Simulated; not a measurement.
Input

```yaml
crystal:
  lattice:
    - [2.4273810165, 0.0, 0.0]
    - [-1.2136905082, 2.102173625, 0.0]
    - [0.0, 0.0, 3.9230481332]
  atoms:
    - { symbol: Co, position: [0.3333333333, 0.6666666667, 0.25], spin: 1.558 }
    - { symbol: Co, position: [0.6666666667, 0.3333333333, 0.75], spin: 1.558 }
hamiltonian:
  xc: lda
  pseudopotentials:
    kind: paw
    paw:
      Co: "pseudopotentials/Co.paw"
basis:
  ecutwfc: 420
  fft_grid_basis: typed
kpoints:
  mp_grid: { grid: [5, 5, 3], shift: [0, 0, 0] }
magnetization:
  spin_polarized: true
scf:
  occupations: { method: fermi_dirac, width: 0.05 }
  lower_state_search: "off"
output:
  stress: true
  write_density: true
  write_potential: true
  elf: true
  volumetric_format: npy
```

and its output:

```
Warning: the record states the generating functional pbe (its physics header spells it `PBE`), which answers neither for hamiltonian.xc's functional nor for the lda family's — results may be inconsistent (PPs are generated against a specific XC)
Engine: dft, aarch64-unknown-linux-gnu
Pseudopotentials: kind: paw
Pseudopotential: Co, paw, valence charge 17, recommended cutoff 420 eV (normal) 
Functional definition: SPW92
  exchange = slater_x
  correlation = pw_c
Crystal: 2 atoms, lattice volume = 20.018 Å³
Basis set: ecut = 420 eV, 391 PW (Γ)
Bands: 23, of which v1, the nominal top of the filled ones, is band 17 counted from 1 (16 counted from 0)
Symmetry: 24 space group operations
Space group: P63/mmc (ITA 194), of the structure as read, at distance tolerance 2.7e-5 Å
Magnetic group: BNS 194.263 (UNI 1493), of the structure as read, at distance tolerance 2.7e-5 Å
k-points: 10 of 75
Non-local potential: Co, projectors of the file, l = 0: 3, l = 1: 2, l = 2: 3, l = 3: 1
PAW form: soft (Blöchl's): semilocal exchange-correlation on the pseudo side does not see the compensation charge
PAW frozen core: Co, regenerated for the run's functional, and the local potential with it (the file was generated under x = pbe(κ = 0.804, μ = 0.2195149727645171), c = pbe(β = 0.06672455060314922))
PAW one-centre angular grid: Co, 590 points (default); XC on 64 Gauss nodes
Initial density: superposition of atomic densities (chi_scale 0.1, normalization cell)
Starting moments: Σ|m| = 3.116 μB on 2 of 2 sites
Initial wavefunctions: pseudopotential atomic-orbital guess
Functional: x = slater, c = lda
iter 1 solved again at ethr=2.40e-3 eV; its pass at ethr=3.10e-3 eV (dr2=8.17e-1 eV) is discarded
SCF iter   1: F=—  HF=-10125.538836 eV  |F-HF|=—  |Δ(HF+E_count)|=         —  Δρ=7.76e-2 (↑1.88e-2 ↓7.76e-2)  dr2=8.17e-1  dr2_m=2.23e-1  M=2.942 μB ∫|m|=2.992 μB  β_m=1.00  ethr=2.40e-3  ⟨swp⟩=1.0  Hψ=2347  notcnv=0
SCF iter   2: F=—  HF=-10125.385148 eV  |F-HF|=—  |Δ(HF+E_count)|=   1.54e-1  Δρ=2.28e-2 (↑5.29e-3 ↓2.28e-2)  dr2=8.07e-2  dr2_m=1.95e-2  M=3.002 μB ∫|m|=3.092 μB  β_m=1.00  ethr=2.40e-3  ⟨swp⟩=2.0  Hψ=650  notcnv=0
SCF iter   3: F=—  HF=-10125.382971 eV  |F-HF|=—  |Δ(HF+E_count)|=   2.18e-3  Δρ=5.73e-3 (↑3.84e-3 ↓5.73e-3)  dr2=5.92e-3  dr2_m=2.30e-3  M=3.046 μB ∫|m|=3.128 μB  β_m=1.00  ethr=2.37e-4  ⟨swp⟩=2.0  Hψ=690  notcnv=0  defer=3
SCF iter   4: F=—  HF=-10125.415937 eV  |F-HF|=—  |Δ(HF+E_count)|=   3.30e-2  Δρ=3.95e-3 (↑3.95e-3 ↓1.23e-3)  dr2=2.11e-3  dr2_m=5.29e-4  M=3.074 μB ∫|m|=3.149 μB  β_m=0.30  ethr=1.74e-5  ⟨swp⟩=2.2  Hψ=905  notcnv=0  defer=3
Mixer restart at iter 4: flushing history
spin-set hold released at iteration 4 (site moments contracting): the magnetisation degrees of freedom join the quasi-Newton model from the next iteration; the mixer history was flushed
SCF iter   5: F=—  HF=-10125.442574 eV  |F-HF|=—  |Δ(HF+E_count)|=   2.66e-2  Δρ=3.95e-3 (↑3.95e-3 ↓1.67e-3)  dr2=5.98e-4  dr2_m=1.37e-3  M=3.089 μB ∫|m|=3.168 μB  β_m=0.65  ethr=6.21e-6  ⟨swp⟩=2.0  Hψ=664  notcnv=0  defer=3
SCF iter   6: F=—  HF=-10125.471883 eV  |F-HF|=—  |Δ(HF+E_count)|=   2.93e-2  Δρ=6.33e-3 (↑6.33e-3 ↓1.01e-3)  dr2=4.64e-3  dr2_m=1.74e-3  M=3.148 μB ∫|m|=3.233 μB  β_m=0.70  ethr=1.76e-6  ⟨swp⟩=2.0  Hψ=871  notcnv=0  defer=3
SCF iter   7: F=—  HF=-10125.472781 eV  |F-HF|=—  |Δ(HF+E_count)|=   8.97e-4  Δρ=6.43e-3 (↑2.77e-3 ↓6.43e-3)  dr2=8.90e-3  dr2_m=6.36e-4  M=3.145 μB ∫|m|=3.246 μB  β_m=0.58  ethr=1.76e-6  ⟨swp⟩=2.3  Hψ=926  notcnv=0  defer=3
SCF iter   8: F=—  HF=-10125.471210 eV  |F-HF|=—  |Δ(HF+E_count)|=   1.57e-3  Δρ=4.37e-4 (↑3.05e-4 ↓4.37e-4)  dr2=2.24e-6  dr2_m=2.49e-5  M=3.160 μB ∫|m|=3.254 μB  β_m=0.69  ethr=1.76e-6  ⟨swp⟩=2.0  Hψ=958  notcnv=0  defer=4
SCF iter   9: F=—  HF=-10125.471187 eV  |F-HF|=—  |Δ(HF+E_count)|=   2.20e-5  Δρ=1.06e-4 (↑1.06e-4 ↓1.05e-4)  dr2=3.28e-6  dr2_m=5.64e-7  M=3.162 μB ∫|m|=3.257 μB  β_m=0.84  ethr=6.59e-9  ⟨swp⟩=2.0  Hψ=747  notcnv=0  defer=4
SCF iter  10: F=-10125.471187 eV  HF=-10125.471187 eV  |F-HF|=1.37e-8  |Δ(HF+E_count)|=   1.86e-7  Δρ=1.38e-5 (↑8.59e-6 ↓1.38e-5)  dr2=1.49e-8  dr2_m=1.05e-8  M=3.162 μB ∫|m|=3.257 μB  ethr=2.94e-10  ⟨swp⟩=7.1  Hψ=2964  notcnv=0
SCF 1 converged in 10 iterations: F = -10125.471187 eV  dr2 = 1.49e-8
SCF converged after 10 iterations
Magnetization: 3.1620 μB (18.5810 up, 15.4190 down)
Absolute magnetization: 3.2568 μB (∫|ρ↑−ρ↓|, with the PAW one-centre terms)
Spin contamination: 0.0231 ħ² per cell (⟨S²⟩ above its minimum at these occupations)
Per-site moments (μB) at R_I (Å): [(1.599927819164048, 0.9944275849165145), (1.5999278191640478, 0.9944275849165145)]
Free energy (F): -10125.471187 eV
Harris-Foulkes:  -10125.471187 eV  (|F-HF|=1.37e-8)
Internal energy: -10125.452992 eV  (E = F + TS)
E sigma→0 (E₀):  -10125.462089 eV
Entropy (-TS):   -0.018196 eV (-9.098 meV/atom)
Fermi energy:    20.157569 eV
--- Per-component energies (eV) ---
  E_band       = -434.696528
  E_kinetic    = 912.651614
  E_local      = -5440.924730  (includes V_loc(G=0)·N_el)
  E_nonlocal   = 918.291816
  E_hartree    = 2282.648500
  E_xc         = -317.078841
  E_vxc        = -411.662618  (∫ρ·V_xc dr)
  E_paw        = -2904.927086  (= ΣΔE_a)
  E_vpaw       = -978.344661  (= ΣTr[D̂ρ^β])
  E_aug_tail   = 0.000068  (compensation charges beyond the density's cutoff)
  E_ewald      = -5576.950833
  E_core_change = 0.836501  (= ΣΔE_core)
  E_smearing   = -0.018196  (= −TS)
  E_closure    = 0.000000  (closes the sum)
  Σ components = -10125.471187   (vs F -10125.471187, Δ=0.00e0)
--- Stress (GPa, compression-positive) ---
        1.724149       0.000000       0.000000
        0.000000       1.724149       0.000000
        0.000000       0.000000      -0.130570
  P = ⅓ Tr σ = 1.1059 GPa (11.059 kbar)
--- Band table (eV; the first three rows and the last of 20) ---
  k-point 0 ↑: bands = ["-75.1273", "-75.0427", "-39.0178", "-38.5790", "-38.5790", "-38.5649", "-38.5141", "-38.5141", "10.5583", "14.5369", "17.4303", "17.4764", "17.4764", "17.8450", "17.8450", "18.1970", "18.1970", "19.4781", "19.4781", "19.8514", "27.1862", "42.5204", "45.5995"]
  k-point 1 ↑: bands = ["-75.1062", "-75.0638", "-38.9062", "-38.6798", "-38.5628", "-38.5628", "-38.5303", "-38.5303", "11.7067", "14.0337", "17.1507", "17.3296", "17.3296", "17.5205", "17.5623", "17.5623", "18.7710", "18.7710", "19.3661", "19.3661", "32.0064", "39.9477", "42.9008"]
  k-point 2 ↑: bands = ["-75.1025", "-75.0322", "-38.9641", "-38.6905", "-38.6282", "-38.6143", "-38.5883", "-38.5328", "11.9797", "15.2648", "16.7605", "16.7957", "17.5166", "17.8121", "18.0315", "18.1789", "18.1892", "18.4618", "19.6211", "23.6611", "27.4188", "35.6239", "40.0468"]
  k-point 9 ↓: bands = ["-73.1554", "-73.1465", "-37.1144", "-37.0798", "-36.9496", "-36.8859", "-36.8337", "-36.7964", "16.1971", "16.6889", "17.2907", "17.7496", "18.1505", "18.8919", "19.7699", "20.4198", "21.1252", "21.4211", "24.6314", "25.4318", "29.6075", "29.8365", "32.3265"]
```

Command:

```sh
dft run input.yaml --threads 2 --pin off --max-ram 5120MiB --backend cpu --events-out ev --progress --plain --runs-dir out
```

On 2 threads of Arm Neoverse V1 (shared host) this took about 0.73 s of wall time and 1.2 s of CPU time, with 0.24 GiB at the peak.
